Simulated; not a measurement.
Space group P-6m2 (No. 187). a = 3.851 Å, b = 3.851 Å, c = 10.081 Å, α = 90.00°, β = 90.00°, γ = 120.00°
| atom | site | symmetry | x | y | z |
| --- | --- | --- | --- | --- | --- |
| Mg | 1a | -6m2 | 0.0000 | 0.0000 | 0.0000 |
| Ge | 2h | 3m. | 0.3333 | 0.6667 | 0.7947 |
| Ge | 2i | 3m. | 0.6667 | 0.3333 | 0.3280 |
| Ge | 1b | -6m2 | 0.0000 | 0.0000 | 0.5000 |
| N | 1c | -6m2 | 0.3333 | 0.6667 | 0.0000 |

Equation of state of this MgGe$_{5}$N structure (not necessarily the ground state), with shape and atoms relaxed at each volume where symmetry leaves them free. It has no gap at any of these volumes. These are results of DFT PBE, scalar-relativistic, plane waves, PAW, not measurements.

Settings: cutoff 420 eV, Γ-centred mesh 12×12×4 on the computed 7-atom cell, Gaussian smearing of 0.10 eV; no spin polarisation.

```tsv
V (Å³/atom)	E − E(largest V) (meV/atom)	P (GPa)
16.278	39.28	11.75
16.833	5.21	8.03
17.388	-16.95	4.89
17.943	-29.15	2.26
18.498	-33.06	0.02
19.053	-29.85	-1.88
19.608	-20.50	-3.51
20.347	0.00	-5.32
```

Q: Fit a third-order Birch–Murnaghan equation, E = E0 + (9V0B0/16)·[(x − 1)³B0' + (x − 1)²(6 − 4x)] with x = (V0/V)^(2/3), to E(V).

A: V0 = 18.51 Å³/atom, B0 = 69 GPa, B0' = 4.4.

The cell was found from a proposed guess, not taken from experiment.

Of two of the runs behind this (PBE cell relaxation; inputs of 7 atoms), the shorter took 46 s of wall time and the longer 4.2 min, on one thread of Arm Neoverse V1. Launch command: `dft run input.yaml --threads 1 --pin off --max-ram 2560MiB --backend cpu --events-out ev --progress --plain --runs-dir out`. The hosts were shared, and the program was a development build.
